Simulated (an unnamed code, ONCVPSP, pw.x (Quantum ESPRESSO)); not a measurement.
# What a changed setting does to a pw.x run (bcc Pa)

Potential: optimised norm-conserving Vanderbilt (ONCV), ONCVPSP 4.0.1.1 (patched build), PBE; core [Xe] 4f14 5d10, reference 5f2 6s2 6p6 6d1 7s2; waves: 6s+7s: rc 2.75 bohr, ncon 4, nbas 8, qcut 5.2 1/bohr, 2 projectors; 6p: rc 2.60 bohr, ncon 4, nbas 9, qcut 7 1/bohr, 2 projectors, debl 2.9 Ha; 6d: rc 3.55 bohr, ncon 4, nbas 9, qcut 4.1 1/bohr, 2 projectors, debl 0.7 Ha; 5f: rc 1.90 bohr, ncon 3, nbas 8, qcut 9.4 1/bohr, 2 projectors, debl 1.3 Ha; local part: polynomial inside 1.20 bohr (lpopt 3, dvloc0 6 Ha); core correction: Teter function, fcfact 2, rcfact 1.75.

The reference run (k-mesh 13³, cutoffs 85/340 Ry, Fermi–Dirac 0.01 Ry, mixing_beta 0.4, conv_thr 1e-9, no spin) gives -0.17 GPa at 25.207 Å³/atom, where all-electron LAPW gives -0.78 GPa. This run, with its own iteration cap, changes k-mesh points per axis to 20.

```
&control
  calculation='scf', prefix='x', pseudo_dir='./', outdir='./tmp', tstress=.true., disk_io='none'
/
&system
  ibrav=0, nat=1, ntyp=1, ecutwfc=85, ecutrho=340, nbnd=14,
  occupations='smearing', smearing='fd', degauss=0.01
/
&electrons
  conv_thr=1e-09, mixing_beta=0.4, electron_maxstep=70
/
ATOMIC_SPECIES
Pa 1.0 Pa.UPF
CELL_PARAMETERS angstrom
  -1.84708575 1.84708575 1.84708575
  1.84708575 -1.84708575 1.84708575
  1.84708575 1.84708575 -1.84708575
ATOMIC_POSITIONS crystal
Pa 0.0000 0.0000 0.0000
K_POINTS automatic
20 20 20 0 0 0
```

```bash
pw.x < Pa.scf.in > Pa.scf.out
```

How does the run end?

It converges in 11 iterations; the free energy moves by +2.0 meV/atom and the pressure by +0.00 GPa.

```
Message from routine setup:
     using ibrav=0 with symmetry is DISCOURAGED, use correct ibrav instead
     lattice parameter (alat)  =       6.0457  a.u.
     unit-cell volume          =     170.1053 (a.u.)^3
     number of electrons       =        13.00
     number of Kohn-Sham states=           14
     kinetic-energy cutoff     =      85.0000  Ry
     charge density cutoff     =     340.0000  Ry
     scf convergence threshold =      1.0E-09
     Exchange-correlation= PBE
     number of k points=   256  Fermi-Dirac smearing, width (Ry)=  0.0100
     iteration #  1     ecut=    85.00 Ry     beta= 0.40
     total energy              =     -93.83196361 Ry
     estimated scf accuracy    <       0.44608997 Ry
     iteration #  2     ecut=    85.00 Ry     beta= 0.40
     total energy              =     -93.89687714 Ry
     estimated scf accuracy    <       0.00502693 Ry
     iteration #  3     ecut=    85.00 Ry     beta= 0.40
     total energy              =     -93.90007146 Ry
     estimated scf accuracy    <       0.00287350 Ry
     iteration #  4     ecut=    85.00 Ry     beta= 0.40
     total energy              =     -93.89907262 Ry
     estimated scf accuracy    <       0.01112254 Ry
     iteration #  5     ecut=    85.00 Ry     beta= 0.40
     total energy              =     -93.90155993 Ry
     estimated scf accuracy    <       0.00012434 Ry
     iteration #  6     ecut=    85.00 Ry     beta= 0.40
     total energy              =     -93.90158258 Ry
     estimated scf accuracy    <       0.00000340 Ry
     iteration #  7     ecut=    85.00 Ry     beta= 0.40
     total energy              =     -93.90158467 Ry
     estimated scf accuracy    <       0.00000006 Ry
     iteration #  8     ecut=    85.00 Ry     beta= 0.40
     total energy              =     -93.90158449 Ry
     estimated scf accuracy    <       0.00000065 Ry
     iteration #  9     ecut=    85.00 Ry     beta= 0.40
     total energy              =     -93.90158463 Ry
     estimated scf accuracy    <          2.3E-09 Ry
     iteration # 10     ecut=    85.00 Ry     beta= 0.40
     total energy              =     -93.90158463 Ry
     estimated scf accuracy    <          1.5E-09 Ry
     iteration # 11     ecut=    85.00 Ry     beta= 0.40
     the Fermi energy is    19.9602 ev
!    total energy              =     -93.90158463 Ry
     estimated scf accuracy    <          1.4E-11 Ry
     smearing contrib. (-TS)   =      -0.01315865 Ry
     The total energy is F=E-TS. E is the sum of the following terms:
     one-electron contribution =       7.62470571 Ry
     hartree contribution      =       6.54478127 Ry
     xc contribution           =     -19.95694100 Ry
     ewald contribution        =     -88.10097196 Ry
     convergence has been achieved in  11 iterations
          total   stress  (Ry/bohr**3)                   (kbar)     P=       -1.70
     Message from routine punch:
     Nothing written, as per user request (disk_io='none')
```

The run took about 4.2 min on one core of a shared host (Neoverse-N1, 64 threads, 124 GiB, load 58).

The version of Quantum ESPRESSO was 7.5.
